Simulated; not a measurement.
CsI built on the h-MgO prototype, relaxed with r2SCAN in a PAW code. It is hexagonal, P6_3/mmc (No. 194); a = 6.635 Å, c = 7.731 Å in the conventional setting, 73.70 Å³ an atom. Cs has 5 I at 3.83–3.87 Å; I has 5 Cs at 3.83–3.87 Å.

The axes x, y and z are those of this cell:
```
Cs I
1.0
     6.63525    0.00000    0.00000
    -3.31763    5.74630    0.00000
     0.00000    0.00000    7.73144
Cs I
2 2
Direct
  0.33333 0.66667 0.25000
  0.66667 0.33333 0.75000
  0.66667 0.33333 0.25000
  0.33333 0.66667 0.75000
```

Unstrained: The PBE gap is direct at Γ: 3.740 eV. With r2SCAN the gap is 4.313 eV and direct, at Γ. Meshes: PBE 6×6×4, r2SCAN 6×6×4. Strains are changes of length per length, and xy shears are angles. After each strain the atoms were relaxed again with r2SCAN within the symmetry that the strain leaves, so tilts or polar shifts that break it weren't tested; points keep the names that they have in the unstrained zone. Simulation only: spin-unpolarised, and no claim that this is the phase found in nature.

(1) Apply xy shear, engineering strain (angle) +5.26 %. How far does the gap move, against the unstrained cell?

Answers

(1) PBE: the gap goes from 3.740 to 3.736 eV (-0.004 eV). r2SCAN: the gap goes from 4.313 to 4.309 eV (-0.004 eV). The r2SCAN energy rises by 0.2 meV an atom.

No spin-orbit coupling is included; it can move band edges with weight on the heavy atoms by tenths of an eV.

Cost: 7 timed runs behind this (inputs of 4 atoms) took 24 s to 2.4 min of wall time each (median 42 s), on 2 to 4 threads (processor not recorded). Of these: PBE band structure, 24 s on 2 threads; PBE single point, 27 s on 4 threads; r2SCAN single point (2 runs), 28 to 48 s each on 2 to 4 threads; PBE relaxation, 42 s on 2 threads; r2SCAN relaxation, 65 s on 2 threads. Each time covers all that its run computed. The program was a development build.
